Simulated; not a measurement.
All numbers below come from an electronic-structure code, DFT PBE, scalar-relativistic, plane waves, PAW. Settings: cutoff 420 eV, Γ-centred meshes spaced at most about 0.3 Å⁻¹, and about 0.25 Å⁻¹ or finer for metals (2π included), Gaussian smearing. Spin is collinear in cells that carry moments; the others ran without spin or lost their moments.

Temperature and zero-point effects are left out.

Question: Order these relaxed structures of Zr3NbTe2 by energy, lowest first, with the energy over the lowest of them.
A.
(no moments)
```cif
data_structure
_symmetry_space_group_name_H-M 'P6/mmm'
_symmetry_Int_Tables_number 191
_cell_length_a 5.8340
_cell_length_b 5.8340
_cell_length_c 4.7954
_cell_angle_alpha 90.000
_cell_angle_beta 90.000
_cell_angle_gamma 120.000
_cell_volume 141.35
loop_
_atom_site_label
_atom_site_type_symbol
_atom_site_symmetry_multiplicity
_atom_site_Wyckoff_symbol
_atom_site_fract_x
_atom_site_fract_y
_atom_site_fract_z
_atom_site_occupancy
Zr1 Zr 3 g 0.50000 0.00000 0.50000 1
Nb1 Nb 1 a 0.00000 0.00000 0.00000 1
Te1 Te 2 c 0.33333 0.66667 0.00000 1
```

B.
(no moments)
```cif
data_structure
_symmetry_space_group_name_H-M 'P6/mmm'
_symmetry_Int_Tables_number 191
_cell_length_a 4.9143
_cell_length_b 4.9143
_cell_length_c 10.8404
_cell_angle_alpha 90.000
_cell_angle_beta 90.000
_cell_angle_gamma 120.000
_cell_volume 226.72
loop_
_atom_site_label
_atom_site_type_symbol
_atom_site_symmetry_multiplicity
_atom_site_Wyckoff_symbol
_atom_site_fract_x
_atom_site_fract_y
_atom_site_fract_z
_atom_site_occupancy
Zr1 Zr 2 d 0.33333 0.66667 0.50000 1
Zr2 Zr 1 a 0.00000 0.00000 0.00000 1
Nb1 Nb 1 b 0.00000 0.00000 0.50000 1
Te1 Te 2 e 0.00000 0.00000 0.75233 1
```

C.
(parallel moments up to 1.3 μB)
```cif
data_structure
_symmetry_space_group_name_H-M 'P4/mmm'
_symmetry_Int_Tables_number 123
_cell_length_a 5.1575
_cell_length_b 5.1575
_cell_length_c 7.8081
_cell_angle_alpha 90.000
_cell_angle_beta 90.000
_cell_angle_gamma 90.000
_cell_volume 207.70
loop_
_atom_site_label
_atom_site_type_symbol
_atom_site_symmetry_multiplicity
_atom_site_Wyckoff_symbol
_atom_site_fract_x
_atom_site_fract_y
_atom_site_fract_z
_atom_site_occupancy
Zr1 Zr 2 g 0.00000 0.00000 0.66056 1
Zr2 Zr 1 d 0.50000 0.50000 0.50000 1
Nb1 Nb 1 a 0.00000 0.00000 0.00000 1
Te1 Te 2 f 0.00000 0.50000 0.00000 1
```

Answer: A (0 meV/atom), B (634 meV/atom), C (949 meV/atom). Forms: A P6/mmm; B P6/mmm; C P4/mmm. Counting Te atoms around Nb and Zr (those within 1.25 times the shortest such distance or 1.15 times the sum of covalent radii; the shortest distance is added where it is long for a bond; a slash parts the counts of unlike sites): A has Zr 4, Nb 6; B has Zr 2/6 from 3.9 Å, Nb 2; C has Zr 4 from 3.7 Å/8 from 4.7 Å, Nb 4. All come from invented guesses. The lowest form computed isn't among them: it has space group P6mm (No. 183), 25.4 Å³/atom and lies 14 meV/atom below the best shown. Even the lowest of the cells shown lies +0.15 eV/atom against the elements.

Spin–orbit coupling, which can matter for Te, is left out. Another magnetic order may lie lower. Cells relaxed within their symmetry can be saddle points. Some candidate types were left out of the draw beforehand, so a known form may be missing.
